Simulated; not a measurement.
Below is a relaxed structure of InGa2N3. The cell was found from a structure generator's guess, not taken from experiment.

These are results of DFT PBE, scalar-relativistic, plane waves, PAW, not measurements. Cutoff 420 eV, Γ-centred mesh, Gaussian smearing, no spin polarisation.

```cif
data_structure
_symmetry_space_group_name_H-M 'P 1'
_symmetry_Int_Tables_number 1
_cell_length_a 3.3336
_cell_length_b 3.3336
_cell_length_c 16.4000
_cell_angle_alpha 90.000
_cell_angle_beta 90.000
_cell_angle_gamma 120.000
_cell_volume 157.84
loop_
_atom_site_label
_atom_site_type_symbol
_atom_site_fract_x
_atom_site_fract_y
_atom_site_fract_z
_atom_site_occupancy
In1 In 0.66667 0.33333 0.83363 1
In2 In 0.33333 0.66667 0.33363 1
Ga1 Ga 0.66667 0.33333 0.16249 1
Ga2 Ga 0.66667 0.33333 0.50507 1
Ga3 Ga 0.33333 0.66667 0.66249 1
Ga4 Ga 0.33333 0.66667 0.00507 1
N1 N 0.66667 0.33333 0.28111 1
N2 N 0.66667 0.33333 0.62513 1
N3 N 0.66667 0.33333 0.96757 1
N4 N 0.33333 0.66667 0.12513 1
N5 N 0.33333 0.66667 0.46757 1
N6 N 0.33333 0.66667 0.78111 1
```

Energies over the elements count from the elements' standard structures at the same level (N₂ as a molecule), with no fitted energy shifts.

Q: What space group does it have?

A: P6_3mc (No. 186), with In and Ga ordered on wurtzite sites. Conventional cell: a = 3.334 Å, c = 16.400 Å. Around In lie 4 N at 2.11–2.20 Å; Ga on its first site is surrounded by 4 N at 1.95–2.02 Å; Ga on its second site has 4 N at 1.97–2.02 Å; N on its first site is surrounded by 1 Ga at 1.95 Å and 3 In at 2.11 Å; 2 more sites not described.

Q: How far does it lie from the elements in energy?

A: −0.188 eV/atom.

Q: Is it a metal?

A: No, the gap on the 12×12×4 mesh is 0.47 eV.

The last run used a 12×12×4 mesh (in the run's order of axes) for its 12-atom cell and Gaussian smearing of 0.02 eV. Kohn–Sham gaps at this level usually fall short of measured ones. A structure relaxed within its symmetry needn't be a true minimum. Another cell of InGa2N3 relaxed alike, in I-4m2, lies 20 meV/atom lower, so this cell isn't the stable form at this level.

Wall times, where recorded: PBE single point (2 runs, 12 atoms), 6 to 27 s each; PBE cell relaxation (3 runs, 6 to 12 atoms), 58 s to 5.3 min each. They ran on one thread of Arm Neoverse V2. Launch command: `dft run input.yaml --threads 1 --pin off --max-ram 2560MiB --backend cpu --events-out ev --progress --plain --runs-dir out`. Each time covers all that its run computed. The hosts were shared with other jobs. The program was a development build.
